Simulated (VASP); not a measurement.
# BaS: relaxation of the cell

BaS, Fm-3m (no. 225), 2 atoms in the cell. RevPBE; PAW potentials Ba_sv_GW, S_GW (PBE set).

What the run is for: choice of potentials; Relaxation passes: 2.

## Input

INCAR.step1:
```
ALGO = Normal ; EDIFF = 1E-7
EDIFFG = -0.005 ; EFERMI = MIDGAP
ENCUT = 500 ; GGA = RE
GGA_COMPAT = F ; IBRION = 2
ISIF = 3 ; ISMEAR = 0
LASPH = T ; LCHARG = F
LREAL = F ; LWAVE = F
NELM = 120 ; NELMIN = 4
NSW = 60 ; PREC = Accurate
SIGMA = 0.03
```

INCAR.step3, as INCAR.step1 but for:
```
- EDIFFG = -0.005
- IBRION = 2
- ISIF = 3
- NELMIN = 4
- NSW = 60
+ ISIF = 2
```

KPOINTS:
```
k-points
0
Gamma
  6 6 6
```

POSCAR.step1:
```
BaS
1.0
    0.0000000000      3.1937500000      3.1937500000
    3.1937500000      0.0000000000      3.1937500000
    3.1937500000      3.1937500000      0.0000000000
Ba S
1 1
Direct
    0.0000000000      0.0000000000      0.0000000000
    0.5000000000      0.5000000000      0.5000000000
```

Commands (each step's output is kept before the next begins):
```
cat potpaw_PBE.64/Ba_sv_GW/POTCAR potpaw_PBE.64/S_GW/POTCAR > POTCAR
cp INCAR.step1 INCAR
cp POSCAR.step1 POSCAR
mpirun -np 1 vasp_std > vasp.out
cp CONTCAR POSCAR
mpirun -np 1 vasp_std > vasp.out
cp CONTCAR POSCAR
cp INCAR.step3 INCAR
mpirun -np 1 vasp_std > vasp.out
```

## Result

- Volume (A^3): 68.188
- Pressure left (GPa): 0.02
- Ionic steps: 4
- SCF steps in all: 66

Ionic steps (each pass sets up its plane waves anew for its first cell):

| Pass | Step | Energy (eV) | Volume (A^3/atom) | Pressure (GPa) | SCF steps |
|---|---|---|---|---|---|
| 1 | 1 | -11.09131 | 32.5764 | 1.95 | 15 |
| 1 | 2 | -11.10805 | 34.4842 | -0.43 | 12 |
| 1 | 3 | -11.10908 | 34.0939 | 0.01 | 7 |
| 2 | 4 | -11.11031 | 34.0939 | 0.02 | 16 |

The volume after each pass is 34.0939, 34.0939 A^3/atom.

VASP 6.6.1 took 172 s on 1 core (Intel Xeon Platinum 8124M @ 3.00GHz (Skylake/Cascade Lake)), a shared host.
